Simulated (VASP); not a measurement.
Si2B2Te:

```
Si B Te
1.0
    -2.00183    2.00183    4.84480
     2.00183   -2.00183    4.84480
     2.00183    2.00183   -4.84480
Si B Te
2 2 1
Cartesian
  0.0000 0.0000 3.7208
  0.0000 0.0000 5.9688
  0.0000 2.0018 2.4224
  2.0018 0.0000 2.4224
  0.0000 0.0000 0.0000
```

The cell was built by a generator and needn't be a form met in nature.

The cell isn't the ideal one: species swapped into the ErSi2Pd2 type (I4/mmm, No. 139).

* Program: VASP 6.6.1
* Task: relaxation of cell and atoms
* Functional: PBE
* Potentials or basis: VASP PAW PBE potentials, release 64 (Si, B, Te)
* Cutoff: 600 eV
* k mesh: 6 × 6 × 6
* Occupations: gaussian, width 0.1 eV
* Spin: no spin polarisation

At the start: pressure -7.0 GPa; volume 15.53 Å³/atom.

Q: Where does the relaxation end?

A: Over 11 steps the energy falls by 151.6 meV/atom and the volume is 14.13 Å³/atom (-9.0 %); space group I4/mmm (No. 139, to 0.05 Å).

Step by step:
| step | energy change (eV) | largest force (eV/Å) | pressure (GPa) | volume (Å³) |
| --- | --- | --- | --- | --- |
| 1 | 0.0000 | 3.1714 | -7.05 | 77.66 |
| 2 | -0.7131 | 0.4520 | -0.04 | 70.22 |
| 3 | -0.7196 | 0.2434 | 1.41 | 69.40 |
| 4 | -0.7388 | 0.1548 | -0.08 | 70.50 |
| 5 | -0.7430 | 0.0809 | -1.18 | 71.36 |
| 6 | -0.7518 | 0.0595 | -0.14 | 70.72 |
| 7 | -0.7533 | 0.1727 | 0.62 | 70.24 |
| 8 | -0.7534 | 0.1399 | 0.40 | 70.37 |
| 9 | -0.7567 | 0.1198 | 0.16 | 70.44 |
| 10 | -0.7568 | 0.1239 | 0.18 | 70.43 |
| 11 | -0.7580 | 0.0327 | -0.20 | 70.64 |

Final structure:
```
Si B Te
1.0
    -1.96018    1.96018    4.59622
     1.96018   -1.96018    4.59622
     1.96018    1.96018   -4.59622
Si B Te
2 2 1
Direct
  0.36203 0.36203 0.00000
  0.63797 0.63797 0.00000
  0.75000 0.25000 0.50000
  0.25000 0.75000 0.50000
  0.00000 0.00000 0.00000
```

Caveat: the k mesh is coarse (spacing up to 0.37 Å⁻¹), so the values aren't converged.

Timing: the PBE cell relaxation behind this (5 atoms in its input) took 2.4 min of wall time on one MPI rank of Intel Xeon 6975P-C (Granite Rapids). Command: `mpirun -np 1 vasp_std > vasp.out`. The host was shared with other jobs.
